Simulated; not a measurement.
**LaPt2Si2 (ThCr2Si2 type): a single-point run**

The task is a single-point run on LaPt2Si2 (ThCr2Si2 type). The structure is shown as the input types it.

Method: DFT r2SCAN, scalar-relativistic, plane waves, PAW.

1 further run of the same task is left out (it didn't finish).

## 1. The system as given

Symmetry: I4/mmm, No. 139, tetragonal system. Conventional cell: a = 4.294 Å, b = 4.294 Å, c = 9.963 Å, α = 90.00°, β = 90.00°, γ = 90.00°. La (site symmetry 4/mmm) is surrounded by 10 Si at 3.28 to 3.74 Å and 8 Pt at 3.29 Å. Pt (site symmetry -4m2) has 4 Si at 2.49 Å as nearest neighbours. Si (site symmetry 4mm) is surrounded by 1 Si at 2.48 Å and 4 Pt at 2.49 Å and 4 La at 3.28 Å.

Coordinates:

```xyz
5
Lattice="-2.1470 2.1470 4.9815 2.1470 -2.1470 4.9815 2.1470 2.1470 -4.9815" Properties=species:S:1:pos:R:3 pbc="T T T"
La    0.0000    0.0000    0.0000
Pt    0.0000    2.1470    2.4907
Pt    2.1470    0.0000    2.4907
Si    0.0000    0.0000    3.7424
Si    0.0000    0.0000    6.2206
```

## 2. The run

input.yaml

```yaml
crystal:
  lattice:
    - [-2.1470129683, 2.1470129683, 4.981493059]
    - [2.1470129683, -2.1470129683, 4.981493059]
    - [2.1470129683, 2.1470129683, -4.981493059]
  atoms:
    - { symbol: La, position: [0.0, 0.0, 0.0] }
    - { symbol: Pt, position: [0.75, 0.25, 0.5] }
    - { symbol: Pt, position: [0.25, 0.75, 0.5] }
    - { symbol: Si, position: [0.3756338266, 0.3756338266, 0.0] }
    - { symbol: Si, position: [0.6243661734, 0.6243661734, 0.0] }
basis:
  ecutwfc: 500
  ecutrho_ratio: 4
kpoints:
  mp_grid: { grid: [10, 10, 10] }
hamiltonian:
  xc: r2scan
scf:
  occupations: { method: gaussian, width: 0.05 }
  max_iter: [1, 2]
output:
  forces: true
  stress: true
```

Command:

```bash
dft run input.yaml --threads 4 --pin off --max-ram 8192MiB --backend cpu --events-out ev --progress --plain --runs-dir out
```

Standard output:

```text
Error: YAML parse error: error: line 21 column 13: expected string scalar
  --> <input>:21:13
   |
19 | scf:
20 |   occupations: { method: gaussian, width: 0.05 }
21 |   max_iter: [1, 2]
   |             ^ expected string scalar
22 | output:
23 |   forces: true
   |
```

Run time: 0.02 s. Hardware: 4 threads of Intel Xeon Platinum 8488C (Sapphire Rapids), shared host; peak memory 0.03 GiB.

## 3. Reading the log

The run ended at the input check. Its message: «line 21 column 13: expected string scalar»

Look at the input: scf.max_iter is [1, 2]. The key wants another kind of value (number, word, list or true/false) than the one typed.

Remedy: delete scf.max_iter (the default then holds).

## 4. Again, with the input mended

Besides the cure, the input differs in kpoints.band_path, scf.n_extra_bands, output requests.

Edit input.yaml of step 2 so:

```diff
@@ -16,2 +16,9 @@
   mp_grid: { grid: [10, 10, 10] }
+  band_path:
+    path:
+      - [[0.0, 0.0, 0.0], [0.0, 0.0, 0.5], [0.25, 0.25, 0.25], [0.0, 0.5, 0.0], [0.0, 0.0, 0.0], [0.5, 0.5, -0.5], [0.29643979, 0.70356021, -0.29643979]]
+      - [[-0.29643979, 0.29643979, 0.29643979], [0.0, 0.0, 0.0]]
+      - [[0.0, 0.0, 0.5], [-0.09287959, 0.09287959, 0.5]]
+      - [[0.5, 0.5, -0.09287959], [0.5, 0.5, -0.5]]
+    npoints: 14
 hamiltonian:
@@ -20,3 +27,3 @@
   occupations: { method: gaussian, width: 0.05 }
-  max_iter: [1, 2]
+  n_extra_bands: 20
 output:
@@ -24 +31,10 @@
   stress: true
+  eigenvalues: true
+  populations: true
+  hubbard: { sites: [{ species: La, l: f }] }
+  dos: { projected: true, de: 0.02, nscf_kmesh: { grid: [15, 15, 15] } }
+  bader: true
+  write_density: true
+  write_potential: true
+  elf: true
+  volumetric_format: npy
```

Command:

```bash
dft run input.yaml --threads 4 --pin off --max-ram 8192MiB --backend cpu --events-out ev --progress --plain --runs-dir out
```

From the output:

```text
[...]
Basis set: ecut = 500 eV, 2339 PW (Γ), exchange–correlation on 180×180×180 points (64 copies of the dense FFT grid, shifted against one another)
[...]
k-points: 102 of 1000
[...]
SCF iter   1: F=—  HF=-32621.819247 eV  |F-HF|=—  |Δ(HF+E_count)|=         —  Δρ=1.60e-2  dr2=4.93e-1  dr2_τ=6.81e-2  ethr=1.77e-3  ⟨swp⟩=5.6  Hψ=19988  notcnv=0  defer=263
preconditioner: auto → Kerker (q_TF=auto, 2.505 Å⁻¹)  [metal: Δε(μ)=0.015 eV  Ē_g=11.539 eV  σ=0.050 eV  W_gap=0.17  n_scr=30 (ndim 8)  ℏωp=23.6 eV  f_vac=0.000  D(μ)=3.01/eV (n_scr^D=30)]
SCF iter   2: F=—  HF=-32621.826731 eV  |F-HF|=—  |Δ(HF+E_count)|=   7.48e-3  Δρ=5.08e-3  dr2=5.25e-2  dr2_τ=1.20e-2  ethr=8.97e-4  ⟨swp⟩=2.0  Hψ=6438  notcnv=0  defer=1342
[...]
SCF iter   6: F=—  HF=-32621.822925 eV  |F-HF|=—  |Δ(HF+E_count)|=   8.19e-5  Δρ=2.73e-5  dr2=7.93e-7  dr2_τ=5.86e-8  ethr=1.49e-8  ⟨swp⟩=2.0  Hψ=6841  notcnv=0  defer=1342
SCF iter   7: F=-32621.822926 eV  HF=-32621.822926 eV  |F-HF|=2.82e-9  |Δ(HF+E_count)|=   3.07e-7  Δρ=5.44e-6  dr2=3.69e-8  dr2_τ=2.03e-9  ethr=1.82e-10  ⟨swp⟩=13.6  Hψ=35464  notcnv=0
[...]
SCF converged after 7 iterations
Free energy (F): -32621.822926 eV
[...]
E sigma→0 (E₀):  -32621.820935 eV
[...]
Fermi energy:    15.404509 eV
[...]
  P = ⅓ Tr σ = -0.1422 GPa (-1.422 kbar)
[...]
```

Wall time 40 s (4 threads of Intel Xeon Platinum 8488C (Sapphire Rapids), shared host); peak memory 1.4 GiB.

Axes a, b and c in the maps are those of this run's conventional cell (a, b, c = 4.294, 4.294, 9.963 Å).

Density in a lattice plane of the grid's cell (edges 4.29 and 9.96 Å, at 0.000 of the third edge), which holds La and Pt and Si.

Ten even steps from ' ' (0.06 e/Å³) to '@' (11.73 e/Å³):
```
....              ..
                    
                    
        --++--      
      ..**@@**..    
        --++--      
                    
                    
                    
                    
                    
                    
                    
        --++--      
      ..**@@**..    
        --++--      
                    
                    
....              ..
....              ..
```
Columns run along the first of these edges and rows up along the second, over one cell in 10 and 20 even steps from the bottom left corner. Atoms in the plane (fractional): La at (0.00, 0.00), Pt at (0.50, 0.75), Pt at (0.50, 0.25), Si at (0.00, 0.38), Si at (0.00, 0.62).

ELF in the same plane.

Values, 12 rows by 6 columns:
```
0.84 0.63 0.15 0.35 0.15 0.63
0.04 0.16 0.34 0.47 0.34 0.16
0.32 0.35 0.53 0.66 0.53 0.35
0.20 0.66 0.35 0.47 0.35 0.66
0.33 0.61 0.49 0.35 0.49 0.61
0.84 0.68 0.25 0.09 0.25 0.68
0.33 0.61 0.49 0.35 0.49 0.61
0.20 0.66 0.35 0.47 0.35 0.66
0.32 0.35 0.53 0.66 0.53 0.35
0.04 0.16 0.34 0.47 0.34 0.16
0.84 0.63 0.15 0.35 0.15 0.63
0.02 0.81 0.15 0.09 0.15 0.81
```
Columns run along the first of these edges and rows up along the second, over one cell in 6 and 12 even steps from the bottom left corner. Atoms in the plane (fractional): La at (0.00, 0.00), Pt at (0.50, 0.75), Pt at (0.50, 0.25), Si at (0.00, 0.38), Si at (0.00, 0.62).

Both are smooth fields of the valence electrons: close to the nuclei they are not physical.

Maxima of ELF outside the ion cores: 0.84 on the Si–Si line, 1.2 Å from Si; 0.71 beside Si, off the lines to its neighbours, 1.0 Å from Si; 0.71 on the Si–Pt line, 1.0 Å from Si.

## 5. Summary of results

| quantity | value |
| --- | --- |
| first try | refused |
| cause | value of the wrong kind |
| second try | converged, 7 SCF cycles |
| energy (zero set by the potentials) | -32621.8229 eV |
| pressure | -0.14 GPa |
| gap on the mesh | none (metal on this mesh) |
| largest force | 0.000 eV/Å |

The mended input goes through in 7 SCF cycles.
